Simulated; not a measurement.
**GdBi (PbO-type structure)**

Level of theory: DFT, PBE+U (U_eff = 6 eV on Gd 4f), scalar-relativistic, collinear spin; plane waves to 420 eV with PAW datasets, Γ-centred 6×6×8 mesh, 0.05 eV Gaussian smearing. The datasets are the program's generated set soft_2.

Space group P4/nmm:1 (No. 129). a = 5.814 Å, b = 5.814 Å, c = 3.529 Å, α = 90.00°, β = 90.00°, γ = 90.00°
| atom | site | symmetry | x | y | z |
| --- | --- | --- | --- | --- | --- |
| Gd | 2c | 4mm | 0.5000 | 0.0000 | 0.5023 |
| Bi | 2a | -4m2 | 0.0000 | 0.0000 | 0.0000 |

This is a trial structure: such lanthanide and actinide compounds mostly take the rock-salt structure.

Magnetic state: ferromagnetic, site spin moments Gd 7.37; Bi -0.06 μB.

The cell above was scaled in volume, and shape and atoms were relaxed at each volume within its symmetry. Energies are counted from the cell above.

The cell is relaxed to zero pressure at this level.

```json
{"V (Å³/atom)": "28.182", "ΔE (meV/atom)": "16.72", "P from the stress (GPa)": "3.47"}
{"V (Å³/atom)": "28.629", "ΔE (meV/atom)": "8.58", "P from the stress (GPa)": "2.42"}
{"V (Å³/atom)": "29.226", "ΔE (meV/atom)": "2.06", "P from the stress (GPa)": "1.14"}
{"V (Å³/atom)": "29.822", "ΔE (meV/atom)": "0.00", "P from the stress (GPa)": "0.00"}
{"V (Å³/atom)": "30.419", "ΔE (meV/atom)": "1.98", "P from the stress (GPa)": "-1.04"}
{"V (Å³/atom)": "31.015", "ΔE (meV/atom)": "7.65", "P from the stress (GPa)": "-1.96"}
{"V (Å³/atom)": "31.910", "ΔE (meV/atom)": "22.11", "P from the stress (GPa)": "-3.17"}
{"V (Å³/atom)": "32.805", "ΔE (meV/atom)": "42.85", "P from the stress (GPa)": "-4.21"}
```

Q: Do the energies and the pressures agree? Compare −ΔE/ΔV between neighbouring points (1 meV/Å³ = 0.1602 GPa) with the mean of their pressures.

A: 
| interval (Å³/atom) | −ΔE/ΔV (GPa) | mean P (GPa) |
| --- | --- | --- |
| 28.18 to 28.63 | 2.9 | 2.9 |
| 28.63 to 29.23 | 1.8 | 1.8 |
| 29.23 to 29.82 | 0.6 | 0.6 |
| 29.82 to 30.42 | -0.5 | -0.5 |
| 30.42 to 31.02 | -1.5 | -1.5 |
| 31.02 to 31.91 | -2.6 | -2.6 |
| 31.91 to 32.80 | -3.7 | -3.7 |
They differ by 0.03 GPa at most.

Q: What do the two routes give for V0, B0 and B0′?

A: A third-order Birch–Murnaghan fit of the energies: V0 = 29.81 Å³/atom, B0 = 54 GPa, B0′ = 4.3. A polynomial of P in ln V, with B = −dP/d ln V at P = 0: V0 = 29.82 Å³/atom, B0 = 54 GPa, B0′ = 4.4.

B0·V0 = 54.2 GPa × 29.81 Å³ = 10.09 eV/atom sets the scale: near the minimum ΔE ≈ ½ B0 V0 x², with x = V/V0 − 1, and a pressure of 0.5 GPa squeezes the volume by about 1 %. At the ends of the curve: x = −5.5 % predicts 15.1 meV/atom and the run gives 16.7; x = +10.0 % predicts 50.8 meV/atom and the run gives 42.8. The lopsidedness is anharmonic: atoms resist being pushed together more than being pulled apart.

Scalar-relativistic only: spin–orbit splittings of the heavy atoms' levels are missing. The run wasn't fully tested for a lower electronic state. Site moments are of spin, integrated over atomic spheres. The moments were started parallel, and the real magnetic order may be another. The run is a metal.

Run times: 8 of the runs behind this (inputs of 4 atoms) needed 46 to 88 s of wall time each (median 57 s), on 2 threads of Arm Neoverse V2. Launch command: `dft run input.yaml --threads 2 --pin off --max-ram 2662MiB --backend cpu --events-out ev --progress --plain --runs-dir out`. The hosts were shared, so the times are rough. The program was a development build.
